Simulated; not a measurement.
# Charge transition levels of Ta started on a Si site next to H started in the widest void in β-Si3N4 (first site at 0.232, 0.406, 0.417 in fractions of the cell)

Supercell of 43 atoms (a = 7.625 Å, b = 7.625 Å, c = 8.731 Å, α = 90.00°, β = 90.00°, γ = 120.00°), the single k point (¼, ¼, ¼) without its symmetry partners, the program with PAW and plane waves, without spin–orbit coupling. Each charge state was relaxed with PBEsol; other functionals are single points on PBEsol atoms; where several starts ran, each row takes the lowest. The valence top and gap of the host come from its small cell on a dense mesh, with the band extrema sought between the mesh points, lined up by the mean potential. Energies hold the monopole and alignment terms (assumed dielectric constant 8) and put the Fermi level at the host's valence top.

PBEsol (host gap 4.19 eV):

```tsv
charge	energy less that of q = +1 (eV)	moment (μB)	nearest atoms to the placed atom or the middle of the vacant sites (Å)
+1	0.000	1.0	N 1.90, N 1.90, N 1.92, N 1.94
0	0.806	0 (no spin)	N 1.88, N 1.92, N 1.92, N 1.97
```

Problem. Where do the PBEsol transition levels lie? A level (q/q′) is [E(q′) − E(q)]/(q − q′).

Solution. Among the charges computed, from the valence top: (+1/0) at 0.81 eV.

Problem. With a host gap of 5.76 eV, estimate where HSE06 puts the levels of the charges +1, 0.

Solution. Among the charges computed, from the valence top: (+1/0) at 1.62 eV.

HSE06 (host gap 5.76 eV):

```csv
charge,energy less that of q = +1 (eV),moment (μB),nearest atoms to the placed atom or the middle of the vacant sites (Å)
+1,0.000,1.0,"N 1.90, N 1.90, N 1.92, N 1.94"
0,1.621,0 (no spin),"N 1.88, N 1.92, N 1.92, N 1.97"
```

Problem. By HSE06 the formation energies against the elements at the valence top are 2.22 eV (q = +1), 3.84 eV (q = 0). Which of these states is stable with the Fermi level 1.44 eV above the valence top?

Solution. E(q) + q·E_F gives 3.66 eV (q = +1), 3.84 eV (q = 0), so q = +1 (charges beyond the list could lie lower).

Each state relaxed from few starts and may have missed a lower structure; the structure can change with the charge, also beyond the atoms listed.

The alignment term reaches 0.39 eV here, and the levels are uncertain by a good part of that.

The (+1/0) level lies low in the gap with both functionals, so the neutral state holds its last electron fairly tightly and the pair is no shallow donor through this transition. That is unexpected if hydrogen is a proton on nitrogen: tantalum would then keep two electrons in 5d states, which in a nitride normally lie well above the N 2p valence band. A more natural reading is Ta(V) compensated by hydride, in which case ionisation probably removes an electron from a hydride or N 2p orbital. The Ta–N distances, which change little with charge, are compatible with this but don't prove it. HSE06 places the level higher above the valence top, perhaps mainly because exact exchange lowers the N 2p band edge.

The unpaired electron at q = +1 fits either a hole or a 5d¹ centre, whereas the zero moment of the neutral state is imposed; a lower triplet there would push the level further down. The hydrogen position and the spin density of the positive state, neither of which is given, would be needed to settle the assignment.

Timing: 15 of the runs behind this took 1.5 to 88 s of wall time each (median 12 s), on 2 to 8 threads of Arm Neoverse V2 (where recorded), plus one NVIDIA GB300 GPU for 5 of the runs. Of these: PBEsol single point (6 runs), 1.5 to 6.9 s each on 7 to 8 threads, plus one NVIDIA GB300 GPU for 3 of the runs; HSE06 single point (7 runs), 2.8 to 88 s each on 2 to 8 threads, plus one NVIDIA GB300 GPU for 2 of the runs. Launch command of the longest: `dft run in.yaml --threads 7 --pin off --max-ram 13300MiB --runs-dir r --events-out ev --progress --plain`. Each time covers all that its run computed. Some machines were shared, and the program was a development build.
